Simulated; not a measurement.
The cell is a 12-atom cell of Zr3SnO8 built on the cubic fluorite structure (relaxed group Cmmm); cell and atoms were relaxed with r2SCAN. Space group Cmmm (No. 65), orthorhombic; a = 7.237 Å, b = 10.175 Å, c = 3.574 Å in the conventional setting, 10.97 Å³ an atom. Sn has 8 O at 2.19–2.20 Å; O has 4 Zr at 2.20 Å; O has 2 Sn at 2.19 Å and 2 Zr at 2.22 Å; Zr has 8 O at 2.20–2.22 Å; O has 1 Sn at 2.20 Å and 3 Zr at 2.20–2.22 Å.

```yaml
crystal:
  lattice:
    - [3.61860, -5.08731, 0.00000]
    - [3.61860, 5.08731, 0.00000]
    - [0.00000, 0.00000, 3.57448]
  atoms:
    - { symbol: Sn, position: [0.00000, 0.00000, 0.00000] }
    - { symbol: O, position: [0.37381, 0.62619, 0.50000] }
    - { symbol: O, position: [0.12361, 0.87639, 0.50000] }
    - { symbol: Zr, position: [0.50000, 0.00000, 0.50000] }
    - { symbol: O, position: [0.87592, 0.62739, 0.00000] }
    - { symbol: O, position: [0.62739, 0.87592, 0.00000] }
    - { symbol: Zr, position: [0.00000, 0.50000, 0.50000] }
    - { symbol: O, position: [0.37261, 0.12408, 0.00000] }
    - { symbol: O, position: [0.12408, 0.37261, 0.00000] }
    - { symbol: Zr, position: [0.50000, 0.50000, 0.00000] }
    - { symbol: O, position: [0.87639, 0.12361, 0.50000] }
    - { symbol: O, position: [0.62619, 0.37381, 0.50000] }
```

4 runs of a PAW code on this cell differ in the functional (and in the settings that go with it). Levels are in eV from each run's valence top; v1 is the last filled band, c1 the first empty one.

Run A, mean stress -2.8 GPa (compression positive):

| point | v4 | v3 | v2 | v1 | c1 | c2 |
| --- | --- | --- | --- | --- | --- | --- |
| Γ | -0.74 | -0.73 | -0.69 | -0.01 | 3.87 | 5.14 |
| Y | -0.99 | -0.70 | -0.42 | -0.18 | 4.43 | 5.39 |
| C₀ | -0.87 | -0.79 | -0.60 | -0.28 | 4.55 | 5.51 |

Run B, mean stress -2.7 GPa (compression positive):

| point | v4 | v3 | v2 | v1 | c1 | c2 |
| --- | --- | --- | --- | --- | --- | --- |
| Γ | -0.73 | -0.73 | -0.69 | -0.01 | 4.61 | 5.90 |
| Y | -0.99 | -0.70 | -0.42 | -0.18 | 5.18 | 6.16 |
| C₀ | -0.88 | -0.79 | -0.60 | -0.28 | 5.30 | 6.28 |

Run C, mean stress +5.2 GPa (compression positive):

| point | v4 | v3 | v2 | v1 | c1 | c2 |
| --- | --- | --- | --- | --- | --- | --- |
| Γ | -0.67 | -0.67 | -0.62 | -0.02 | 2.41 | 3.51 |
| Y | -0.93 | -0.62 | -0.38 | -0.17 | 2.87 | 3.79 |
| C₀ | -0.80 | -0.73 | -0.55 | -0.27 | 2.99 | 3.90 |

Run D, mean stress 0.0 GPa (compression positive):

| point | v4 | v3 | v2 | v1 | c1 | c2 |
| --- | --- | --- | --- | --- | --- | --- |
| Γ | -0.68 | -0.68 | -0.63 | -0.01 | 2.92 | 4.03 |
| Y | -0.93 | -0.63 | -0.38 | -0.16 | 3.42 | 4.27 |
| C₀ | -0.80 | -0.73 | -0.55 | -0.26 | 3.53 | 4.38 |

Q: Match the runs to PBE, r2SCAN, HSE06, PBE0.

A: A is HSE06, B is PBE0, C is PBE, D is r2SCAN. In order of the gap: PBE 2.25, r2SCAN 2.75, HSE06 3.71, PBE0 4.47 eV. The stress vanishes for r2SCAN, which relaxed the cell.

The cell comes from a prototype generator: it can be a known phase or a hypothetical one. Spin polarisation is off.

No spin-orbit coupling is included; it can move band edges with weight on the heavy atoms by tenths of an eV.

The stress of a hybrid is loosely converged in these runs.

The meshes of the hybrids are coarse, so their gaps aren't converged to the digits shown.

Wall times with 12 atoms in the input: r2SCAN single point, 14 s; r2SCAN relaxation, 14 s; PBE band structure, 14 s; PBE relaxation, 17 s; PBE0 single point, 74 s; HSE06 single point, 99 s. They ran on one NVIDIA H100 GPU, with 2 threads of AMD EPYC 7R13 (Zen 3). This isn't a like-for-like benchmark. The hosts were shared, and the program was a development build.
